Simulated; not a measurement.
## As started on a F site in rocksalt LiF, 64 atoms, charge −1

Theory: DFT, PBEsol, PAW, plane waves.

Command:

```sh
dft run in.yaml --threads 8 --pin off --max-ram 118750MiB --runs-dir r --events-out ev --progress --plain --backend cuda --devices 0, --max-vram 170GiB
```

The input less its lattice and atoms (starting moments on atoms near the defect: 1 μB in all):

```yaml
crystal:
  symmetry: { detect: false }
kpoints:
  mp_grid: { grid: [1, 1, 1], shift: [0.25, 0.25, 0.25] }
hamiltonian:
  xc: pbesol
total_charge: -1
magnetization:
  spin_polarized: true
scf:
  occupations: { method: fermi_dirac, width: 0.01 }
relax:
  f_tol: 0.03
  max_steps: 80
  escape_saddle: false
  adjacent_minimum: "off"
output:
  forces: true
  eigenvalues: true
  populations: true
  charged_corrections: { epsilon: 9 }
```

Start:

```
F As Li
1.0
     8.01519    0.00000    0.00000
     0.00000    8.01519    0.00000
     0.00000    0.00000    8.01519
F As Li
31 1 32
Direct
  0.24736 0.99471 0.00087
  0.25321 0.00310 0.50358
  0.24449 0.50301 0.99923
  0.75025 0.00297 0.99905
  0.74644 0.00255 0.49796
  0.75205 0.49580 0.00268
  0.75057 0.49994 0.49613
  0.99838 0.25068 0.00286
  0.00153 0.24622 0.49967
  0.00391 0.75276 0.99958
  0.00388 0.75266 0.50293
  0.49562 0.24610 0.99527
  0.49736 0.25305 0.50216
  0.50164 0.74906 0.99832
  0.49971 0.75345 0.50012
  0.99914 0.00083 0.25036
  0.99743 0.99782 0.75003
  0.00282 0.49973 0.24764
  0.00185 0.50004 0.74838
  0.49871 0.00300 0.24934
  0.50090 0.00316 0.75227
  0.49755 0.49802 0.24773
  0.49741 0.50259 0.75009
  0.24926 0.25225 0.24632
  0.24802 0.24760 0.74975
  0.25048 0.75409 0.24730
  0.24780 0.74689 0.75145
  0.75077 0.24675 0.24484
  0.74917 0.24774 0.74862
  0.75013 0.75110 0.25169
  0.74666 0.75131 0.74857
  0.24782 0.49976 0.50150
  0.00159 0.99931 0.99716
  0.99802 0.00303 0.49980
  0.00064 0.49878 0.00134
  0.99950 0.50371 0.49770
  0.50158 0.00096 0.99014
  0.49969 0.00267 0.50182
  0.50102 0.50110 0.00284
  0.49825 0.49826 0.50148
  0.24925 0.25563 0.00207
  0.25144 0.24855 0.50141
  0.24674 0.74893 0.99917
  0.25164 0.74644 0.49951
  0.75030 0.25169 0.99838
  0.74806 0.24476 0.49880
  0.75243 0.75072 0.99597
  0.74982 0.75043 0.50293
  0.24830 0.99874 0.25106
  0.25101 0.00181 0.74767
  0.25117 0.50172 0.24518
  0.24954 0.50390 0.75023
  0.74789 0.99878 0.25300
  0.74748 0.00118 0.74542
  0.74899 0.50204 0.25302
  0.74991 0.49355 0.74866
  0.99944 0.25114 0.24791
  0.99329 0.24977 0.75482
  0.00293 0.74947 0.25018
  0.00144 0.75421 0.75029
  0.50073 0.25058 0.24912
  0.50037 0.25064 0.75339
  0.49789 0.75215 0.24771
  0.50156 0.74991 0.74579
```

Steps:

```json
{"step": "start", "energy less the first (eV)": "0.000", "largest force component (eV/Å)": "2.891"}
{"step": "1", "energy less the first (eV)": "-2.019", "largest force component (eV/Å)": "1.748"}
{"step": "2", "energy less the first (eV)": "-3.379", "largest force component (eV/Å)": "0.155"}
{"step": "3", "energy less the first (eV)": "-3.418", "largest force component (eV/Å)": "0.065"}
{"step": "4", "energy less the first (eV)": "-3.427", "largest force component (eV/Å)": "0.020"}
```

A structure on the way, about -3.38 eV from the start:

```xyz
64
Lattice="8.0152 0.0000 0.0000 0.0000 8.0152 0.0000 0.0000 0.0000 8.0152" Properties=species:S:1:pos:R:3 pbc="T T T"
F     1.9979    0.0006    8.0093
F     2.0078    0.0049    4.0039
F     1.9992    4.0118    8.0068
F     6.0095    0.0041    8.0147
F     6.0040    0.0033    4.0023
F     6.0097    4.0097    8.0106
F     6.0043    4.0102    4.0005
F     7.9876    1.9782    8.0025
F     7.8551    1.8488    4.0128
F     7.9801    6.0351    8.0027
F     7.9091    6.1085    4.0056
F     4.0267    1.9842    8.0151
F     4.1057    1.9248    4.0134
F     4.0359    6.0387    0.0023
F     4.1588    6.1759    4.0029
F     7.9828    0.0014    1.9777
F     7.9799    7.9987    6.0307
F     7.8486    4.0085    1.8425
F     7.9126    4.0311    6.0949
F     4.0305    0.0254    1.9776
F     4.0374    8.0148    6.0363
F     4.0924    3.9905    1.8993
F     4.1659    4.0089    6.1621
F     2.0095    1.9159    1.8924
F     1.9979    1.8400    6.1538
F     2.0044    6.1806    1.8477
F     2.0035    6.1035    6.1085
F     5.9916    1.9855    1.9783
F     6.0091    1.9821    6.0331
F     6.0050    6.0353    1.9745
F     6.0206    6.0351    6.0320
As    1.9951    4.0114    3.9993
Li    7.9976    0.0089    0.0014
Li    7.9437    7.9770    3.9942
Li    7.9533    4.0076    7.9692
Li    7.7861    3.9255    3.8837
Li    4.0197    0.0012    8.0131
Li    4.0680    0.0444    3.9950
Li    4.0743    4.0117    0.0302
Li    4.2217    4.0828    4.1490
Li    1.9976    1.9406    0.0137
Li    1.8972    1.7874    4.1401
Li    2.0035    6.0818    7.9894
Li    2.1044    6.2353    3.8853
Li    6.0126    1.9863    8.0121
Li    5.9791    1.9355    4.0034
Li    6.0037    6.0359    0.0050
Li    6.0392    6.0747    3.9967
Li    1.9968    0.0545    1.9315
Li    1.9980    7.9684    6.0737
Li    1.8972    4.0766    1.7762
Li    2.1240    3.9544    6.2254
Li    6.0125    8.0139    1.9760
Li    6.0066    0.0031    6.0281
Li    5.9640    4.0111    1.9325
Li    6.0518    4.0135    6.0828
Li    8.0140    2.0107    2.0075
Li    0.0002    2.0098    6.0046
Li    0.0079    6.0075    1.9928
Li    8.0090    6.0207    6.0192
Li    4.0063    2.0038    1.9940
Li    3.9980    1.9969    6.0152
Li    4.0001    6.0119    2.0048
Li    4.0038    6.0261    6.0010
```

End:

```xyz
64
Lattice="8.0152 0.0000 0.0000 0.0000 8.0152 0.0000 0.0000 0.0000 8.0152" Properties=species:S:1:pos:R:3 pbc="T T T"
F     2.0005    0.0026    8.0096
F     2.0004    0.0025    4.0043
F     1.9999    4.0110    8.0063
F     6.0083    0.0028    8.0124
F     6.0088    0.0011    4.0036
F     6.0074    4.0108    8.0098
F     6.0065    4.0116    4.0034
F     7.9897    1.9852    8.0066
F     7.8560    1.8484    4.0082
F     7.9991    6.0270    8.0047
F     7.9080    6.1109    3.9945
F     4.0179    1.9946    8.0148
F     4.1083    1.9088    4.0176
F     4.0273    6.0350    8.0140
F     4.1589    6.1707    4.0057
F     7.9907    0.0036    1.9802
F     8.0001    8.0050    6.0187
F     7.8517    4.0079    1.8410
F     7.9134    4.0055    6.1049
F     4.0158    0.0150    1.9887
F     4.0256    0.0026    6.0302
F     4.1041    4.0155    1.8922
F     4.1611    4.0157    6.1610
F     1.9910    1.9089    1.8795
F     1.9981    1.8460    6.1560
F     2.0022    6.1762    1.8467
F     2.0122    6.1075    6.1182
F     5.9985    1.9943    1.9872
F     6.0094    1.9875    6.0299
F     6.0060    6.0341    1.9806
F     6.0175    6.0282    6.0201
As    2.0022    4.0058    3.9958
Li    7.9990    8.0080    8.0035
Li    7.9398    7.9850    4.0052
Li    7.9390    4.0133    7.9810
Li    7.7787    3.8921    3.8748
Li    4.0175    0.0131    0.0058
Li    4.0763    0.0346    4.0022
Li    4.0771    4.0077    0.0239
Li    4.2375    4.1311    4.1528
Li    2.0006    1.9345    0.0130
Li    1.8639    1.7718    4.1637
Li    2.0002    6.0879    7.9917
Li    2.1367    6.2446    3.8628
Li    5.9998    1.9939    0.0052
Li    5.9805    1.9337    4.0055
Li    6.0180    6.0273    8.0045
Li    6.0353    6.0859    4.0028
Li    2.0034    0.0383    1.9258
Li    1.9985    7.9817    6.0815
Li    1.8765    4.1015    1.7608
Li    2.1273    3.9292    6.2351
Li    5.9989    0.0134    1.9877
Li    6.0168    8.0097    6.0207
Li    5.9748    4.0061    1.9274
Li    6.0402    4.0133    6.0811
Li    0.0218    2.0085    2.0060
Li    8.0122    2.0310    6.0089
Li    0.0044    6.0088    2.0217
Li    0.0495    5.9634    5.9540
Li    3.9489    2.0595    2.0556
Li    3.9978    2.0094    5.9878
Li    4.0018    5.9875    2.0019
Li    3.9859    6.0191    6.0071
```

Self-consistency was reached.

Time: 6.3 s of wall time on one NVIDIA GB200 with 8 processor threads, on a host shared with other runs; peak host memory 1.7 GiB.

**Question.** How much energy did the relaxation gain, and which atom moved most?

**Answer.** 3.43 eV in 4 steps, from a start with small random displacements; atom 44 (Li) moved 0.32 Å, the median atom 0.07 Å (drift of the whole cell removed).

The moment started at 1 μB and ended at 1.0 μB; no other spin state is shown. The one k point has no symmetry partners, which can distort the end along one axis.
